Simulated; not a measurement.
## BeS2 (P-42_1m) at 3 levels of theory

One geometry, relaxed with PBE; plane waves with PAW potentials, scalar-relativistic. No spin polarisation. Gaps are the least over mesh and band path; pressure is positive in compression, and isn't given for hybrids.

```
Be S
1.0
     4.67588    0.00000    0.00000
     0.00000    4.67588    0.00000
     0.00000    0.00000    5.89069
Be S
2 4
Direct
  0.00000 0.00000 0.00000
  0.50000 0.50000 0.00000
  0.84012 0.34012 0.19588
  0.15988 0.65988 0.19588
  0.34012 0.15988 0.80412
  0.65988 0.84012 0.80412
```

```tsv
level	cutoff (eV)	k mesh	gap (eV)	pressure (GPa)
PBE	420	6×6×6	2.36	0.0
r2SCAN	500	6×6×6	2.65	-0.8
HSE06	420	4×4×4	3.49	-
```

The cell holds layers, chains or molecules and no dispersion correction was added, so their binding is poorly described.

The cell was found from a proposed guess, not taken from experiment.

Timing: 5 of the runs behind this (inputs of 6 atoms) took 13 s to 9.6 min of wall time each (median 1.7 min), on one thread of Intel Xeon at 2.7 GHz. The hosts were shared with other jobs. The program was a development build.
